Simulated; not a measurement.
input.yaml

```yaml
crystal:
  lattice:
    - [3.2445832025, 0.0, 0.0]
    - [-1.6222916012, 2.8098914781, 0.0]
    - [0.0, 0.0, 5.1573640588]
  atoms:
    - { symbol: Zr, position: [0.3333333333, 0.6666666667, 0.25] }
    - { symbol: Zr, position: [0.6666666667, 0.3333333333, 0.75] }
hamiltonian:
  xc: r2scan
  pseudopotentials:
    kind: paw_fr
    paw:
      Zr: "pseudopotentials/Zr.paw"
basis:
  ecutwfc: 500
  fft_grid_basis: typed
kpoints:
  mp_grid: { grid: [11, 11, 6], shift: [0, 0, 0] }
magnetization:
  noncollinear: true
  spin_orbit: true
scf:
  occupations: { method: fermi_dirac, width: 0.1 }
```

and its output:

```
Engine: dft, x86_64-unknown-linux-gnu
Pseudopotentials: kind: paw_fr
Pseudopotential: Zr, paw_fr, valence charge 12, recommended cutoff 500 eV (meta_gga) 
Functional definition: r2SCAN
  parameter k0 = 0.174
  parameter k1 = 0.065
  parameter a1 = 4.9479
  exchange = r2scan_x(k0 = k0, k1 = k1, a1 = a1)
  correlation = r2scan_c
non-collinear run that drives no moment, with spin-orbit: no starting moment large enough to seed its density (crystal.atoms[].spin), no starting occupations that ask for one, no magnetisation constraint and no magnetic field, so the semilocal B_xc is pinned to zero
Crystal: 2 atoms, lattice volume = 47.019 Å³
Basis set: ecut = 500 eV, 1177 PW (Γ), exchange–correlation on 96×96×160 points (64 copies of the dense FFT grid, shifted against one another)
Bands: 32, of which v1, the nominal top of the filled ones, is band 24 counted from 1 (23 counted from 0)
Symmetry: 24 space group operations + 24 with time reversal
Magnetic group: BNS 194.264 (UNI 1494), of the structure as read, at distance tolerance 3.6e-5 Å
k-points: 64 of 726
Projection manifold: j_resolved (fully-relativistic pseudo-atomic orbitals)
Non-local potential: Zr, projectors of the file, l = 0: 3, l = 1: 4, l = 2: 4, l = 3: 4
PAW form: soft (Blöchl's): semilocal exchange-correlation on the pseudo side does not see the compensation charge
PAW frozen core: Zr, regenerated for the run's functional (the file was generated under x = pbe(κ = 0.804, μ = 0.2195149727645171), c = pbe(β = 0.06672455060314922))
PAW one-centre angular grid: Zr, 590 points (default); XC on 224 Gauss nodes
Initial density: superposition of atomic densities (chi_scale 0.1, normalization cell)
Initial wavefunctions: pseudopotential atomic-orbital guess
Functional: x = r2scan, c = r2scan; τ floored in thin density (d = 2e-4 eV/Å³)
iter 1 solved again at ethr=2.69e-3 eV; its pass at ethr=3.10e-3 eV (dr2=6.45e-1 eV) is discarded
SCF iter   1: F=—  HF=-8380.089252 eV  |F-HF|=—  |Δ(HF+E_count)|=         —  Δρ=3.30e-2  dr2=6.54e-1  dr2_τ=2.63e-3  dr2_m=0.00e0 (ungated)  ethr=2.69e-3  |M|=0.00e0 ∫|m|=0.00e0 μB  |m|>n=0.0e0 m-floor=0.0e0 τ_xc=0.0e0  β_m=0.30  ⟨swp⟩=1.0  Hψ=6198  notcnv=0
spin=Noncollinear: Kerker preconditioning applied to the charge; magnetization (m_x, m_y, m_z) channels mix plain (no charge-response kernel on spin).
SCF iter   2: F=—  HF=-8380.115650 eV  |F-HF|=—  |Δ(HF+E_count)|=   2.64e-2  Δρ=2.58e-2  dr2=3.95e-1  dr2_τ=1.23e-3  dr2_m=0.00e0 (ungated)  ethr=2.69e-3  |M|=0.00e0 ∫|m|=0.00e0 μB  |m|>n=0.0e0 m-floor=0.0e0 τ_xc=0.0e0  β_m=0.65  ⟨swp⟩=2.0  Hψ=1190  notcnv=0
SCF iter   3: F=—  HF=-8380.024738 eV  |F-HF|=—  |Δ(HF+E_count)|=   9.09e-2  Δρ=3.33e-3  dr2=3.22e-3  dr2_τ=3.24e-4  dr2_m=0.00e0 (ungated)  ethr=1.65e-3  |M|=0.00e0 ∫|m|=0.00e0 μB  |m|>n=0.0e0 m-floor=0.0e0 τ_xc=0.0e0  β_m=0.78  ⟨swp⟩=2.0  Hψ=1915  notcnv=0
SCF iter   4: F=—  HF=-8380.027231 eV  |F-HF|=—  |Δ(HF+E_count)|=   2.49e-3  Δρ=1.30e-3  dr2=7.32e-4  dr2_τ=4.62e-6  dr2_m=0.00e0 (ungated)  ethr=1.34e-5  |M|=0.00e0 ∫|m|=0.00e0 μB  |m|>n=0.0e0 m-floor=0.0e0 τ_xc=0.0e0  β_m=0.89  ⟨swp⟩=2.5  Hψ=1893  notcnv=0
SCF iter   5: F=—  HF=-8380.027479 eV  |F-HF|=—  |Δ(HF+E_count)|=   2.48e-4  Δρ=1.75e-4  dr2=1.23e-5  dr2_τ=5.33e-7  dr2_m=0.00e0 (ungated)  ethr=3.05e-6  |M|=0.00e0 ∫|m|=0.00e0 μB  |m|>n=0.0e0 m-floor=0.0e0 τ_xc=0.0e0  β_m=0.94  ⟨swp⟩=3.0  Hψ=1775  notcnv=0
SCF iter   6: F=—  HF=-8380.027495 eV  |F-HF|=—  |Δ(HF+E_count)|=   1.58e-5  Δρ=4.40e-5  dr2=1.01e-6  dr2_τ=2.97e-8  dr2_m=0.00e0 (ungated)  ethr=5.11e-8  |M|=0.00e0 ∫|m|=0.00e0 μB  |m|>n=0.0e0 m-floor=0.0e0 τ_xc=0.0e0  β_m=0.97  ⟨swp⟩=2.8  Hψ=1854  notcnv=0
SCF iter   7: F=-8380.027495 eV  HF=-8380.027495 eV  |F-HF|=3.51e-8  |Δ(HF+E_count)|=   3.87e-7  Δρ=1.18e-5  dr2=6.37e-8  dr2_τ=5.78e-10  dr2_m=0.00e0 (ungated)  ethr=4.17e-10  |M|=0.00e0 ∫|m|=0.00e0 μB  |m|>n=0.0e0 m-floor=0.0e0 τ_xc=0.0e0  ⟨swp⟩=3.0  Hψ=2321  notcnv=0
SCF 1 converged in 7 iterations: F = -8380.027495 eV  dr2 = 6.37e-8
SCF converged after 7 iterations
Magnetization: |M| = 0.0000 μB,  M = (+0.0000, +0.0000, +0.0000) μB
Absolute magnetization: 0.0000 μB (∫|m|)
  site 0: m = (+0.0000, +0.0000, +0.0000) μB, |m| = 0.0000 μB  (R = 1.31 Å)
  site 1: m = (+0.0000, +0.0000, +0.0000) μB, |m| = 0.0000 μB  (R = 1.31 Å)
Free energy (F): -8380.027495 eV
Harris-Foulkes:  -8380.027495 eV  (|F-HF|=3.51e-8)
Internal energy: -8379.966607 eV  (E = F + TS)
E sigma→0 (E₀):  -8379.997051 eV
Entropy (-TS):   -0.060888 eV (-30.444 meV/atom)
Fermi energy:    13.876206 eV
--- Per-component energies (eV) ---
  E_band       = -216.859580
  E_kinetic    = 662.842064
  E_local      = -1258.438265  (includes V_loc(G=0)·N_el)
  E_nonlocal   = 160.009179
  E_hartree    = 388.241436
  E_xc         = -310.068137
  E_vxc        = -420.247437  (∫ρ·V_xc dr)
  E_paw        = -5931.933956  (= ΣΔE_a)
  E_vpaw       = -162.293477  (= ΣTr[D̂ρ^β])
  E_aug_tail   = 0.000018  (compensation charges beyond the density's cutoff)
  E_vtau       = 24.790769  (kinetic-family band-sum trace: ∫τ·v_τ [+ j·A + Jᵃ·Aᵃ] dr)
  E_ewald      = -2090.289087
  E_core_change = -0.329860  (= ΣΔE_core)
  E_smearing   = -0.060888  (= −TS)
  E_closure    = 0.000000  (closes the sum)
  Σ components = -8380.027495   (vs F -8380.027495, Δ=0.00e0)
```

Run time: the run behind this (2 atoms in its input) took 33 s of wall time on one thread (processor not recorded). The program was a development build.
